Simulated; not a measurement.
## Structure search for Mg3Cd2Te3

Level of theory: DFT PBE, scalar-relativistic, plane waves, PAW. All cells share a 420 eV cutoff and Γ-centred k meshes spaced at most about 0.3 Å⁻¹ (about 0.25 or finer for metals, 2π included). No spin polarisation.

Formation energies are uncorrected and refer to the elements' standard structures at the same level.

All energies are static (0 K, no zero-point motion). Only the structures computed here compete, so a lower one can exist. These runs have no spin–orbit coupling, which can matter for Te. The reference form of Te is held partly by dispersion forces, which this level lacks.

Invented guesses were relaxed alike, and ends that match in structure were merged. ΔE counts from the first row. Coordination counts Te atoms around Cd and Mg (those within 1.25 times the shortest such distance or 1.15 times the sum of covalent radii, 1.27 where that leaves under three; the shortest distance is added where it exceeds 1.18 times the sum of covalent radii; a slash parts the counts of unlike sites). The ends were matched against large subsets of the Crystallography Open Database and the Materials Project, so a missing match doesn't prove that a structure is unreported.

```
#                         reached from  type and space group  atoms  Å³/atom              coordination  ΔE (meV/atom)  gap on mesh (eV)  in databases
1  a cell proposed by chemical analogy      P4/mmm (No. 123)      8     27.9   Mg 5/6, Cd 4 from 3.9 Å              0              0.00      no match
2  a cell proposed by chemical analogy    P6_3/mcm (No. 193)     16     31.8     Mg 4, Cd 6 from 3.8 Å            101              0.00      no match
3                          random cell       Pm-3m (No. 221)      8     27.4  Mg 4, Cd 6/12 from 4.3 Å            157              0.00      no match
```

The lowest: Space group P4/mmm (No. 123), tetragonal, a = 4.179 Å, c = 12.779 Å. Mg on a site of symmetry 4mm is surrounded by 5 Te at 2.89–2.96 Å; around Mg on a site of symmetry 4/mmm lie 6 Te at 2.95–3.08 Å; Cd has 4 Cd at 2.95 Å; around Te on a site of symmetry 4mm lie 5 Mg at 2.96–3.08 Å; Te on a site of symmetry 4/mmm has 6 Mg at 2.89–2.95 Å. Its energy over the elements is −0.50 eV/atom. Whether it is stable depends on the other phases of the system, which aren't compared here. An observed structure of this formula, if there is one, may be missing.

```cif
data_structure
_symmetry_space_group_name_H-M 'P4/mmm'
_symmetry_Int_Tables_number 123
_cell_length_a 4.1786
_cell_length_b 4.1786
_cell_length_c 12.7794
_cell_angle_alpha 90.000
_cell_angle_beta 90.000
_cell_angle_gamma 90.000
_cell_volume 223.14
loop_
_atom_site_label
_atom_site_type_symbol
_atom_site_symmetry_multiplicity
_atom_site_Wyckoff_symbol
_atom_site_fract_x
_atom_site_fract_y
_atom_site_fract_z
_atom_site_occupancy
Mg1 Mg 2 h 0.50000 0.50000 0.77349 1
Mg2 Mg 1 a 0.00000 0.00000 0.00000 1
Cd1 Cd 2 e 0.00000 0.50000 0.50000 1
Te1 Te 2 g 0.00000 0.00000 0.75917 1
Te2 Te 1 c 0.50000 0.50000 0.00000 1
```

The second: Space group P6_3/mcm (No. 193), hexagonal, a = 10.152 Å, c = 5.698 Å. Mg has 4 Te at 2.86–2.89 Å; around Cd lie 2 Cd at 2.85 Å; Te has 4 Mg at 2.86–2.89 Å. Counting Te atoms around Cd and Mg, the first has Mg 5/6, Cd 4 from 3.9 Å and the second has Mg 4, Cd 6 from 3.8 Å. Cells relaxed within their symmetry can be saddle points.

```yaml
crystal:
  lattice:
    - [10.15186, 0.00000, 0.00000]
    - [-5.07593, 8.79177, 0.00000]
    - [0.00000, 0.00000, 5.69849]
  atoms:
    - { symbol: Mg, position: [0.74518, 0.74518, 0.25000] }
    - { symbol: Mg, position: [0.00000, 0.25482, 0.25000] }
    - { symbol: Mg, position: [0.25482, 0.00000, 0.25000] }
    - { symbol: Mg, position: [0.74518, 0.00000, 0.75000] }
    - { symbol: Mg, position: [0.25482, 0.25482, 0.75000] }
    - { symbol: Mg, position: [0.00000, 0.74518, 0.75000] }
    - { symbol: Cd, position: [0.66667, 0.33333, 0.50000] }
    - { symbol: Cd, position: [0.66667, 0.33333, 0.00000] }
    - { symbol: Cd, position: [0.33333, 0.66667, 0.00000] }
    - { symbol: Cd, position: [0.33333, 0.66667, 0.50000] }
    - { symbol: Te, position: [0.00000, 0.69685, 0.25000] }
    - { symbol: Te, position: [0.69685, 0.00000, 0.25000] }
    - { symbol: Te, position: [0.30315, 0.30315, 0.25000] }
    - { symbol: Te, position: [0.00000, 0.30315, 0.75000] }
    - { symbol: Te, position: [0.30315, 0.00000, 0.75000] }
    - { symbol: Te, position: [0.69685, 0.69685, 0.75000] }
```

Some candidate types were left out of the draw beforehand, so a known form may be missing.
